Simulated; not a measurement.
**LiAlO$_{2}$ (R-3m): one-shot GW input and result**

The calculation used an electronic-structure code-dev, G0W0@r²SCAN, full frequency by contour deformation, all-electron datasets in plane waves (scalar-relativistic, Gaussian nuclei).

Input files:

```json
{
 "crystal": {"lattice": [[1.351, 0.78, 4.567667], [-1.351, 0.78, 4.567667], [0.0, -1.56, 4.567667]], "atoms": [{"symbol": "Al", "position": [0.0, 0.0, 0.0]}, {"symbol": "Li", "position": [0.5, 0.5, 0.5]}, {"symbol": "O", "position": [0.25, 0.25, 0.25]}, {"symbol": "O", "position": [0.75, 0.75, 0.75]}]},
 "basis": {"precision": "f64", "xc_grid": 2},
 "kpoints": {"mp_grid": {"grid": [4, 4, 4], "shift": [0, 0, 0]}},
 "hamiltonian": {"xc": "r2scan", "dispersion": "none", "pseudopotentials": {"kind": "all_electron", "nuclear_model": "gaussian"}},
 "magnetization": {"spin_polarized": false},
 "scf": {"lower_state_search": "off", "max_iter": 200, "occupations": {"method": "fixed"}, "convergence": {"dr2_threshold": "1e-10 eV"}},
 "output": {},
 "gw": {"n_empty_bands": 186, "ecut_chi": 200, "ecutfock_ratio": 1, "qp_bands": ["v1", "c1"], "screening": {"model": "contour_deformation"}}
}
```

Levels count from the highest filled Kohn-Sham level listed; ε_QP = ε_KS + Z(Σ − Vxc). VB is the top filled band, CB the lowest empty one. The wave cutoff came out at 4620 eV.

| k | band | ε_KS (eV) | Σx − Vxc (eV) | Σc (eV) | Z | ε_QP (eV) |
| --- | --- | --- | --- | --- | --- | --- |
| Γ | VB | 0.00 | -5.16 | 3.53 | 0.82 | -1.33 |
| Γ | CB | 7.66 | 5.32 | -4.03 | 0.85 | 8.76 |

The gap (direct at Γ) opens from 7.66 eV to 10.09 eV.

The cell is a model at fixed atoms and needn't be the relaxed known crystal. The mesh is coarse, so these are values at the stated settings, not converged ones. Band sums or response are cut, so the gap isn't at its basis limit. The gap is read on the mesh, and the crystal's band edges can lie off it. With r²SCAN or HSE06 the Kohn-Sham levels are generalised ones.
